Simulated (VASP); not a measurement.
# Mo₃Si, band structure: which settings are enough?

Mo₃Si, Pm-3n (no. 223), 8 atoms in the cell. RevPBE; PAW potentials Mo_sv, Si (PBE set). VASP 6.6.1.

Wanted: band energies at the path's corners within 0.1 eV.

What the run is for: bands; Route: KPOINTS_OPT.

Caution: the series after EDIFF ran at its loose choice, so their scatter is partly unfinished convergence.

Band energies at the path's corners: the two highest filled and two next bands alone, counted from the Fermi level of the mesh, whose own shifts they hold.

POSCAR:
```
SiMo3
1.0
    4.8890000000      0.0000000000      0.0000000000
    0.0000000000      4.8890000000      0.0000000000
    0.0000000000      0.0000000000      4.8890000000
Mo Si
6 2
Direct
    0.0000000000      0.5000000000      0.2500000000
    0.0000000000      0.5000000000      0.7500000000
    0.5000000000      0.2500000000      0.0000000000
    0.7500000000      0.0000000000      0.5000000000
    0.5000000000      0.7500000000      0.0000000000
    0.2500000000      0.0000000000      0.5000000000
    0.5000000000      0.5000000000      0.5000000000
    0.0000000000      0.0000000000      0.0000000000
```

The series start from Plane-wave cutoff (eV): 280; Smearing width (eV): 0.1; k-point mesh: 6 × 6 × 6; Electronic threshold (eV): 1e-6; Precision mode (PREC): Accurate; Bands in all (NBANDS): 67. Each series keeps the choices made before it, and each single choice may use up half of a tolerance.

## Plane-wave cutoff (eV)

| Plane-wave cutoff (eV) | Band energies at the path's corners, largest deviation (eV) | Time (s) |
|---|---|---|
| 200 | 0.03 | 38 |
| 240 | 0.01 | 57 |
| 280 | 0.01 | 62 |
| 320 | 0.01 | 79 |
| 390 | 0.00 | 87 |
| 490 (reference) | 0.00 | 139 |

Chosen: 200, the loosest value from which every tighter one stays within half of the tolerance.

## Smearing width (eV)

| Smearing width (eV) | Band energies at the path's corners, largest deviation (eV) | Time (s) |
|---|---|---|
| 0.4 | 0.03 | 39 |
| 0.3 | 0.03 | 40 |
| 0.2 | 0.01 | 40 |
| 0.15 | 0.01 | 40 |
| 0.1 | 0.01 | 38 |
| 0.05 (reference) | 0.00 | 39 |

Chosen: 0.4.

These runs use the 6 × 6 × 6 mesh, and narrower widths need denser meshes.

## k-point mesh

| k-point mesh | Band energies at the path's corners, largest deviation (eV) | Time (s) |
|---|---|---|
| 3 × 3 × 3 | 0.08 | 29 |
| 4 × 4 × 4 | 0.03 | 36 |
| 5 × 5 × 5 | 0.01 | 35 |
| 6 × 6 × 6 | 0.03 | 39 |
| 8 × 8 × 8 | 0.02 | 49 |
| 9 × 9 × 9 (reference) | 0.00 | 50 |

Chosen: 4 × 4 × 4.

## Electronic threshold (eV)

| Electronic threshold (eV) | Band energies at the path's corners, largest deviation (eV) | Time (s) |
|---|---|---|
| 0.001 | 0.00 | 27 |
| 0.0001 | 0.00 | 29 |
| 1e-5 | 0.00 | 32 |
| 1e-6 | 0.00 | 36 |
| 1e-7 (reference) | 0.00 | 37 |

Chosen: 0.001.

## Precision mode (PREC)

| Precision mode (PREC) | Band energies at the path's corners, largest deviation (eV) | Time (s) |
|---|---|---|
| SingleN | 0.00 | 18 |
| Normal | 0.00 | 18 |
| Accurate (reference) | 0.00 | 27 |

Chosen: SingleN.

## Bands in all (NBANDS)

| Bands in all (NBANDS) | Band energies at the path's corners, largest deviation (eV) | Time (s) |
|---|---|---|
| 51 | 0.00 | 16 |
| 52 | 0.00 | 15 |
| 53 | 0.00 | 17 |
| 55 | 0.00 | 16 |
| 67 | 0.00 | 18 |
| 77 (reference) | 0.00 | 19 |

Chosen: 51.

## All choices together

| Input | Band energies at the path's corners, largest deviation (eV) | Time (s) |
|---|---|---|
| the program's defaults (naive) | 0.09 | 20 |
| chosen settings | 0.05 | 16 |
| reference settings throughout | 0.00 | 204 |

The tolerance is met.

## The input

INCAR:
```
GGA = RE
ISMEAR = 1
SIGMA = 0.4
LWAVE = False
LCHARG = False
NBANDS = 51
PREC = SingleN
LASPH = True
LREAL = False
ALGO = Normal
EDIFF = 0.001
NELM = 120
GGA_COMPAT = False
ENCUT = 200
LMAXMIX = 4
KPAR = 2
```

KPOINTS:
```
Automatic mesh
0
Gamma
  4 4 4
  0 0 0
```

KPOINTS_OPT:
```
path GXMGRX,MR
12
line-mode
reciprocal
 0.0000000000  0.0000000000  0.0000000000  G
 0.0000000000  0.5000000000  0.0000000000  X

 0.0000000000  0.5000000000  0.0000000000  X
 0.5000000000  0.5000000000  0.0000000000  M

 0.5000000000  0.5000000000  0.0000000000  M
 0.0000000000  0.0000000000  0.0000000000  G

 0.0000000000  0.0000000000  0.0000000000  G
 0.5000000000  0.5000000000  0.5000000000  R

 0.5000000000  0.5000000000  0.5000000000  R
 0.0000000000  0.5000000000  0.0000000000  X

 0.5000000000  0.5000000000  0.0000000000  M
 0.5000000000  0.5000000000  0.5000000000  R
```

Commands:
```
cat potpaw_PBE.64/Mo_sv/POTCAR potpaw_PBE.64/Si/POTCAR > POTCAR
mpirun -np 2 vasp_std > vasp.out
```

The naive input happens to agree within the tolerance here, in 20 s.

The chosen input took VASP 6.6.1 16 s on 2 cores (AMD EPYC 7R13 (Zen 3)), a shared host.

## An input that fails: too few electronic steps

It ends without the result that was asked for.

Changes against the starting input:
```
- NELM = 120
+ NELM = 6
```
